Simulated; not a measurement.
**HgSe (rocksalt): equation of state and elastic constants**

One table from this session's results is given with a row withheld; the runs are named, their logs left out.

Program: an electronic-structure code. Level of theory: DFT PBEsol, scalar-relativistic, plane waves, PAW. These are calculated values, not measurements.

## The system as given

Symmetry: Fm-3m, No. 225, cubic system. Conventional cell: a = 5.663 Å, b = 5.663 Å, c = 5.663 Å, α = 90.00°, β = 90.00°, γ = 90.00°. Hg (site symmetry m-3m) has 6 Se at 2.83 Å as nearest neighbours. Se (site symmetry m-3m) is surrounded by 6 Hg at 2.83 Å.

As a file:

```cif
data_structure
_symmetry_space_group_name_H-M 'P 1'
_symmetry_Int_Tables_number 1
_cell_length_a 4.0044
_cell_length_b 4.0044
_cell_length_c 4.0044
_cell_angle_alpha 60.000
_cell_angle_beta 60.000
_cell_angle_gamma 60.000
_cell_volume 45.40
loop_
_atom_site_label
_atom_site_type_symbol
_atom_site_fract_x
_atom_site_fract_y
_atom_site_fract_z
_atom_site_occupancy
Hg1 Hg 0.50000 0.50000 0.50000 1
Se1 Se 0.00000 0.00000 0.00000 1
```

This cell comes from an earlier session at PBEsol: 22.702 Å³/atom at 0.06 GPa, on a 10×10×10 mesh.

Volume factors to run: 0.980, 1.020, 0.960, 1.040.

Set-up of the first run:

input.yaml

```yaml
crystal:
  lattice:
    - [0.0, 2.8125314818, 2.8125314818]
    - [2.8125314818, 0.0, 2.8125314818]
    - [2.8125314818, 2.8125314818, 0.0]
  atoms:
    - { symbol: Hg, position: [0.5, 0.5, 0.5] }
    - { symbol: Se, position: [0.0, 0.0, 0.0] }
basis:
  ecutwfc: 420
  ecutrho_ratio: 4
kpoints:
  mp_grid: { grid: [10, 10, 10] }
hamiltonian:
  xc: pbesol
scf:
  occupations: { method: gaussian, width: 0.05 }
output:
  forces: true
  stress: true
  eigenvalues: true
```

Steps of the session up to this table: At 0.980 of the relaxed volume; At 1.020 of the relaxed volume; Scaling the volume by 0.960; Volume × 1.040.

One of the session's tables, all rows but one given; the rest of the session is left out.

It belongs to the step «Energy and pressure against volume». 

```
volume (Å³/atom)  energy (meV/atom)  pressure (GPa)
          21.794               9.27            3.35
          22.248               2.30            1.60
          22.702               0.00            0.06
          23.156                  ?               ?
          23.610               7.27           -2.50
```

Q: Estimate the row for volume (Å³/atom) = 23.156 from the others.

Worked estimate for «energy (meV/atom)». A straight line through the neighbours (22.702, 0.00) and (23.610, 7.27) gives 0.00 + (7.27 − 0.00) × (23.156 − 22.702) / (23.610 − 22.702) = 3.63; a parabola fitted to 3 rows on both sides gives 1.66.

**Answer.** energy (meV/atom): 1.82; pressure (GPa): -1.30. In «energy (meV/atom)» the line misses by +1.81 and the parabola by -0.16.

Wall time of the runs with 2 atoms in the input, where recorded: PBEsol single point (5 runs), 1.4 to 5 s each; PBEsol elastic-constant run, 14 s. They ran on 4 threads (processor not recorded). This isn't a like-for-like benchmark. The program was a development build.
